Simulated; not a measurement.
All numbers below come from an electronic-structure code, DFT PBE, scalar-relativistic, plane waves, PAW, and for the lanthanide a 4f-in-core norm-conserving potential. All cells share a 630 eV cutoff and Γ-centred k meshes spaced at most about 0.3 Å⁻¹ (about 0.25 or finer for metals, 2π included). No spin polarisation.

All energies are static (0 K, no zero-point motion).

Two relaxed structures of DyAs4Os:

A.

Space group I4/mmm (No. 139). a = 4.742 Å, b = 4.742 Å, c = 10.959 Å, α = 90.00°, β = 90.00°, γ = 90.00°
```tsv
atom	site	symmetry	x	y	z
Dy	2b	4/mmm	0.5000	0.5000	0.0000
As	8g	2mm.	0.0000	0.5000	0.3652
Os	2a	4/mmm	0.0000	0.0000	0.0000
```

B.

Space group Cmmm (No. 65). a = 5.463 Å, b = 6.708 Å, c = 6.958 Å, α = 90.00°, β = 90.00°, γ = 90.00°
| atom | site | symmetry | x | y | z |
| --- | --- | --- | --- | --- | --- |
| Dy | 2a | mmm | 0.0000 | 0.0000 | 0.0000 |
| As | 8m | ..2 | 0.2500 | 0.2500 | 0.2917 |
| Os | 2d | mmm | 0.0000 | 0.0000 | 0.5000 |

Question: Which would you expect to be lower, and how large is the difference?

Answer: B is lower, by 113 meV/atom. A has space group I4/mmm (No. 139), 20.5 Å³/atom and no gap on its mesh; B has space group Cmmm (No. 65), 21.2 Å³/atom and no gap. Counting As atoms around Dy and Os (those within 1.25 times the shortest such distance or 1.15 times the sum of covalent radii, 1.27 where that leaves under three), A and B both have Dy 8, Os 8. A holds As–As pairs (shortest 2.53 Å); in B the shortest As–As distance is 2.73 Å, near bonding range too. The lower one is the more open, so pressure narrows the difference. Both come from invented guesses. The lowest form computed isn't among them: it has space group P4/mmm (No. 123), 21.1 Å³/atom and lies 102 meV/atom below the best shown.

These runs have no spin–orbit coupling, which can matter for Os. Cells relaxed within their symmetry can be saddle points. Some structure types and database cells were kept out of the candidates from the start, so a known form may be missing.

The lanthanide is trivalent by construction, without f bands, f moments or other valences.
